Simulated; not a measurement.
A trial structure of Zr₃TiB₄ was built thus: species swapped into a database cell of Y4SiS3 (I4/mmm, No. 139), with B on the Y sites, Ti on the Si sites and Zr on the S sites. Its size is a rough estimate.

Space group I4/mmm (No. 139). a = 4.540 Å, b = 4.540 Å, c = 9.121 Å, α = 90.00°, β = 90.00°, γ = 90.00°
```tsv
atom	site	symmetry	x	y	z
Zr	2b	4/mmm	0.5000	0.5000	0.0000
Zr	4d	-4m2	0.5000	0.0000	0.2500
Ti	2a	4/mmm	0.0000	0.0000	0.0000
B	4e	4mm	0.5000	0.5000	0.2531
B	4c	mmm.	0.5000	0.0000	0.0000
```

Method: DFT PBE, scalar-relativistic, plane waves, PAW. Cutoff 420 eV, Gaussian smearing, Γ-centred meshes. Cell and atoms relax first on a coarse mesh, the cell is then made exact in the group found at 0.06 to 0.08 Å, and last on a converged mesh; the steps can't lower the symmetry of their start. No spin polarisation.

A guess keeps its type if space group and coordination stay and the shape of the cell changes little (axis ratios within about 15 %, angles within 6°); the volume may change.

Question: Does it keep its structure type, or change into something else?

Answer: It keeps its type. The symmetry stays I4/mmm (No. 139). The volume per atom grows by 19.2 %, from 11.7 to 14.0 Å³. The shortest distance goes from 2.25 Å (Ti–B) to 2.31 Å (Ti–B). The ratio c/a of the conventional cell changes by a factor of 0.99. Counting neighbours within 15 % of an atom's shortest distance, the start has B 6, Ti 6, Zr 6 and the end B 6, Ti 6, Zr 6.

Energies over the elements count from the elements' standard structures at the same level, with no fitted energy shifts.

Question: At what energy does it end?

Answer: −0.34 eV/atom. Whether it is stable depends on the other phases of the system, which aren't compared here.

The last run used a 10×10×10 mesh for its 8-atom cell and Gaussian smearing of 0.10 eV. A later test with randomly moved atoms came back to the same energy, though modes that don't fit the test's cell weren't probed.

Wall times with 8 atoms in the input, where recorded: PBE single point, 18 s; PBE cell relaxation (2 runs), 13 to 76 s each. They ran on one thread of Intel Xeon 6975P-C (Granite Rapids). Launch command: `dft run input.yaml --threads 1 --pin off --max-ram 2560MiB --backend cpu --events-out ev --progress --plain --runs-dir out`. This isn't a like-for-like benchmark. The hosts were shared with other jobs. The program was a development build.
